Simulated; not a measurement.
# Ta (100): what the settings of a slab run do, part 2 of 2

Aim: change the settings of a slab run of Ta (100), some on purpose to poor values, and see what happens to convergence, surface energy and work function.

DFT PBE, scalar-relativistic, plane waves, PAW. The steps go on from the part before.

## 9. Try: cutoff 120 eV

The input, input.yaml:

```yaml
crystal:
  lattice:
    - [3.3190540256, 0.0, 0.0]
    - [0.0, 3.3190540256, 0.0]
    - [0.0, 0.0, 24.9571620767]
  atoms:
    - { symbol: Ta, position: [0.5, 0.5, 0.3005149374] }
    - { symbol: Ta, position: [0.0, 0.0, 0.3670099583] }
    - { symbol: Ta, position: [0.5, 0.5, 0.4335049791] }
    - { symbol: Ta, position: [0.0, 0.0, 0.5] }
    - { symbol: Ta, position: [0.5, 0.5, 0.5664950209] }
    - { symbol: Ta, position: [0.0, 0.0, 0.6329900417] }
    - { symbol: Ta, position: [0.5, 0.5, 0.6994850626] }
basis:
  ecutwfc: 120
kpoints:
  mp_grid: { grid: [10, 10, 1] }
hamiltonian:
  xc: pbe
scf:
  occupations: { method: gaussian, width: 0.1 }
  max_iter: 76
output:
  forces: true
  stress: true
  eigenvalues: true
efield:
  axis: 3
  dipole_correction: true
  ramp_width: 0.04
```

Run with:

```
> dft run input.yaml --threads 2 --pin off --max-ram 5632MiB --backend cpu --events-out ev --progress --plain --runs-dir out
```

Output (excerpt; [...] marks lines left out):

```text
[...]
SCF converged after 10 iterations
Free energy (F): -69358.729873 eV
[...]
E sigma→0 (E₀):  -69358.703817 eV
Entropy (-TS):   -0.052112 eV (-7.445 meV/atom)
Fermi energy:    6.810569 eV
Dipole field:    D = -0.000001 V/Å  (p = -0.000001 e·Å, saw-weighted, corrected)
Work function:   Φ+ = 4.4674 eV (in doubt: plateau slope 6.4e-2 eV/Å)   Φ− = 4.4790 eV (in doubt: plateau slope 5.3e-2 eV/Å)
Levels:          The Fermi level and band energies are counted from a zero that moves with the ramp; work functions are not
[...]
--- Forces (eV/Å), atoms counted from 1 ---
  atom   1  Ta     0.00000000     0.00000000     3.06385083
  atom   2  Ta    -0.00000000    -0.00000000    -1.04988113
  atom   3  Ta    -0.00000000     0.00000000    -0.36161063
  atom   4  Ta    -0.00000000     0.00000000    -0.00000052
  atom   5  Ta     0.00000000    -0.00000000     0.36161064
  atom   6  Ta     0.00000000    -0.00000000     1.04988271
  atom   7  Ta    -0.00000000     0.00000000    -3.06385102
[...]
--- Stress (GPa, compression-positive) ---
      -16.754196       0.000000      -0.000000
        0.000000     -16.754196       0.000000
       -0.000000       0.000000     -14.332611
  P = ⅓ Tr σ = -15.9470 GPa (-159.470 kbar)
--- Band table (eV; the first three rows and the last of 21) ---
[...]
```

Wall time 3.4 s (2 threads of Arm Neoverse V1, shared host); peak memory 0.29 GiB.

Read from this run: work function 4.47 eV. The log marks the vacuum level as in doubt, so these levels are not sound.

## 10. Changed: vacuum of 10 Å

The input, input.yaml:

```yaml
crystal:
  lattice:
    - [3.3190540256, 0.0, 0.0]
    - [0.0, 3.3190540256, 0.0]
    - [0.0, 0.0, 19.9571620767]
  atoms:
    - { symbol: Ta, position: [0.5, 0.5, 0.2505366234] }
    - { symbol: Ta, position: [0.0, 0.0, 0.3336910823] }
    - { symbol: Ta, position: [0.5, 0.5, 0.4168455411] }
    - { symbol: Ta, position: [0.0, 0.0, 0.5] }
    - { symbol: Ta, position: [0.5, 0.5, 0.5831544589] }
    - { symbol: Ta, position: [0.0, 0.0, 0.6663089177] }
    - { symbol: Ta, position: [0.5, 0.5, 0.7494633766] }
basis:
  ecutwfc: 420
kpoints:
  mp_grid: { grid: [10, 10, 1] }
hamiltonian:
  xc: pbe
scf:
  occupations: { method: gaussian, width: 0.1 }
output:
  forces: true
  stress: true
  eigenvalues: true
  write_density: true
  write_potential: true
  elf: true
  volumetric_format: npy
efield:
  axis: 3
  dipole_correction: true
  ramp_width: 0.04
```

Run with:

```
> dft run input.yaml --threads 2 --pin off --max-ram 5632MiB --backend cpu --events-out ev --progress --plain --runs-dir out
```

Output (excerpt; [...] marks lines left out):

```text
Warning: RAYON_NUM_THREADS=2 ignored (pool sized by the plan → 2); use --threads N
[...]
[... 3 set-up lines as earlier in the session ...]
[...]
Crystal: 7 atoms, lattice volume = 219.850 Å³
Basis set: ecut = 420 eV, 4347 PW (Γ), exchange–correlation on 48×48×270 points (8 copies of the dense FFT grid, shifted against one another)
Bands: 55, of which v1, the nominal top of the filled ones, is band 46 counted from 1 (45 counted from 0)
[... 1 set-up line as earlier in the session ...]
k-points: 21 of 100
[...]
SCF iter   1: F=—  HF=-69522.151317 eV  |F-HF|=—  |Δ(HF+E_count)|=         —  Δρ=1.04e-2  dr2=6.03e0  ethr=1.77e-3  p=0.000 e·Å  D=6.48e-14 V/Å  ΔV_dip=-0.00 eV  dr2_dipole=2.04e-7  V_vac-E_F(+/−)=4.24/4.25 eV  ⟨swp⟩=8.0  Hψ=5235  notcnv=0
[...]
SCF iter   9: F=-69522.013767 eV  HF=-69522.013767 eV  |F-HF|=8.32e-9  |Δ(HF+E_count)|=   2.87e-9  Δρ=1.17e-6  dr2=1.16e-8  ethr=1.10e-10  p=-0.000 e·Å  D=-4.09e-8 V/Å  ΔV_dip=0.00 eV  dr2_dipole=4.70e-13  V_vac-E_F(+/−)=4.01/4.01 eV  ⟨swp⟩=25.0  Hψ=9908  notcnv=0
[...]
WARN: efield: at this solve's end the planar-averaged density reaches 4.75e-4 e/Å³ inside the ramp window [0.9299, 0.0701] (bound 1e-5 e/Å³); the window's nearer edge stands 3.60 Å from this solve's nearest atom along the axis. Its work functions, free energy, forces, stress, dipole, [...]
WARN: The output density's exchange-correlation potential varies sharply where the density is thin. Do not read a vacuum level from v_tot or v_xc, or from such a field of the output density. On a cell that repeats whose density bears no net charge and no dipole along the vacuum's axis use [...]
SCF converged after 9 iterations
Free energy (F): -69522.013767 eV
[...]
E sigma→0 (E₀):  -69521.999087 eV
Entropy (-TS):   -0.029360 eV (-4.194 meV/atom)
Fermi energy:    9.345629 eV
Dipole field:    D = 0.000001 V/Å  (p = 0.000001 e·Å, saw-weighted, corrected)
Work function:   Φ+ = 4.0103 eV (in doubt: plateau slope 5.7e-2 eV/Å)   Φ− = 4.0136 eV (in doubt: plateau slope 4.2e-2 eV/Å)
Levels:          The Fermi level and band energies are counted from a zero that moves with the ramp; work functions are not
Vacuum region:   at the solve's end the planar-averaged density reaches 4.75e-4 e/Å³ inside the ramp window [0.9299, 0.0701] (bound 1e-5 e/Å³)
[...]
--- Forces (eV/Å), atoms counted from 1 ---
  atom   1  Ta     0.00000000     0.00000000     1.21769893
  atom   2  Ta    -0.00000000     0.00000000    -1.09028653
  atom   3  Ta    -0.00000000     0.00000000    -0.35752701
  atom   4  Ta    -0.00000000     0.00000000    -0.00000017
  atom   5  Ta    -0.00000000     0.00000000     0.35752808
  atom   6  Ta    -0.00000000     0.00000000     1.09028623
  atom   7  Ta    -0.00000000     0.00000000    -1.21770047
[...]
--- Stress (GPa, compression-positive) ---
       -5.264026       0.000000      -0.000000
        0.000000      -5.264026       0.000000
       -0.000000       0.000000      -2.700600
  P = ⅓ Tr σ = -4.4096 GPa (-44.096 kbar)
--- Band table (eV; the first three rows and the last of 21) ---
[...]
```

Wall time 16 s (2 threads of Arm Neoverse V1, shared host); peak memory 0.52 GiB.

This gives work function 4.01 eV. The log marks the vacuum level as in doubt, so these levels are not sound.

## 11. A further run, with the input changed

input.yaml: that of step 10 with these lines changed.

```diff
@@ -20,11 +20,7 @@
 scf:
-  occupations: { method: gaussian, width: 0.1 }
+  max_iter: 75
 output:
   forces: true
+  eigenvalues: true
   stress: true
-  eigenvalues: true
-  write_density: true
-  write_potential: true
-  elf: true
-  volumetric_format: npy
 efield:
```

Run with:

```
> dft run input.yaml --threads 2 --pin off --max-ram 5632MiB --backend cpu --events-out ev --progress --plain --runs-dir out
```

Output:

```text
Error: YAML parse error: `scf.occupations.method` is required: fixed only where the cell keeps a band gap throughout the run, explicit beside scf.occupations.values (under evaluate: without them), else a smearing such as fermi_dirac (scf.occupations.width is optional; its entry in the input reference gives the default)
```

It took 0.02 s on 2 threads of Arm Neoverse V1, shared host; peak memory 0.022 GiB.

## 12. What went wrong

Nothing was computed: the input was turned down at the start. The line that matters: «`scf.occupations.method` is required: fixed only where the cell keeps a band gap throughout the run, explicit beside scf.occupations.values (under evaluate: without them) ...»

Look at the input: scf.occupations.method is missing; scf.occupations.width is missing. The input leaves out something that has no default.

The cure: set scf.occupations.method to gaussian and scf.occupations.width to 0.1.

## 13. All changes side by side

The summary covers parts 1 to 2.

| change | outcome | SCF cycles | time | ΔE (meV/atom) | Δγ (J/m²) | Δφ, top face (eV) | largest force (eV/Å) |
| --- | --- | --- | --- | --- | --- | --- | --- |
| base run | converged | 9 | 21 s | 0 | 0 | 0 | 1.218 |
| occupations fixed | refused | 0 | 0.05 s |  |  |  |  |
| at most 5 SCF cycles | not converged | 5 | 16 s |  |  |  |  |
| k mesh 1×10×1 | converged with warnings | 11 | 4.9 s | -261.8 | -1.333 | +0.56 | 2.299 |
| occupations fermi-dirac 0.3 eV | converged | 8 | 16 s | +6.8 | +0.035 | -0.05 | 1.057 |
| k mesh 2×2×1 | converged | 13 | 2 s | +312.2 | +1.589 | +0.16 | 2.047 |
| k mesh 5×5×1 | converged | 10 | 4.7 s | +10.9 | +0.055 | +0.01 | 1.056 |
| dipole ramp at c = 0.649 | refused | 0 | 0.21 s |  |  |  |  |
| cutoff 120 eV | converged with warnings | 10 | 3.4 s | +23327.9 |  | +0.45 | 3.064 |
| vacuum of 10 Å | converged with warnings | 9 | 16 s | 0.0 | 0.000 | -0.01 | 1.218 |

Changes count from the base run, and γ keeps the base's bulk energy; total energies of different functionals are not compared. No result came from: occupations fixed; at most 5 SCF cycles; dipole ramp at c = 0.649. The surface energy moves most with k mesh 2×2×1 (+1.589 J/m²) and least with vacuum of 10 Å (0.000 J/m²). The work function is most disturbed by k mesh 1×10×1 (+0.56 eV). A run that converges on a poor setting still gives a wrong number; convergence of the SCF says nothing on that.
